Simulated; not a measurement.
**HfPd: response properties**

Computed with an electronic-structure code (DFT PBE, scalar-relativistic, plane waves, PAW, unless a step's input says otherwise).

## (1) The structure to begin with

Symmetry: Pm-3m, No. 221, cubic system. The conventional cell has a = 3.306 Å, b = 3.306 Å, c = 3.306 Å, α = 90.00°, β = 90.00°, γ = 90.00°. Hf (site symmetry m-3m) has 8 Pd at 2.86 Å as nearest neighbours. Around Pd (site symmetry m-3m) lie 8 Hf at 2.86 Å.

Coordinates:

```
Hf Pd
1.0
     3.30558    0.00000    0.00000
     0.00000    3.30558    0.00000
     0.00000    0.00000    3.30558
Hf Pd
1 1
Direct
  0.00000 0.00000 0.00000
  0.50000 0.50000 0.50000
```

Source of the structure: the Materials Project (structure only). Such an entry need not be the stable form.

(A quick probe on a coarse mesh, which set the mesh and smearing, is not shown.)

## (3) Relaxing cell and atoms

input.yaml reads:

```yaml
crystal:
  lattice:
    - [3.30558441, 0.0, 0.0]
    - [0.0, 3.30558441, 0.0]
    - [0.0, 0.0, 3.30558441]
  atoms:
    - { symbol: Hf, position: [0.0, 0.0, 0.0] }
    - { symbol: Pd, position: [0.5, 0.5, 0.5] }
basis:
  ecutwfc: 420
kpoints:
  mp_grid: { grid: [6, 6, 6] }
hamiltonian:
  xc: pbe
scf:
  occupations: { method: gaussian, width: 0.1 }
output:
  forces: true
  stress: true
  eigenvalues: true
relax:
  adjacent_minimum: "off"
  f_tol: 0.005
  max_steps: 80
  cell: { stress_tol: 0.05 }
```

The run is started by

```sh
> dft run input.yaml --threads 1 --pin off --max-ram 2560MiB --backend cpu --events-out ev --progress --plain --runs-dir out
```

Q: Estimate wall time and peak memory on 1 thread of Arm Neoverse V2, shared host.

About 6 s, with a peak of 0.31 GiB.
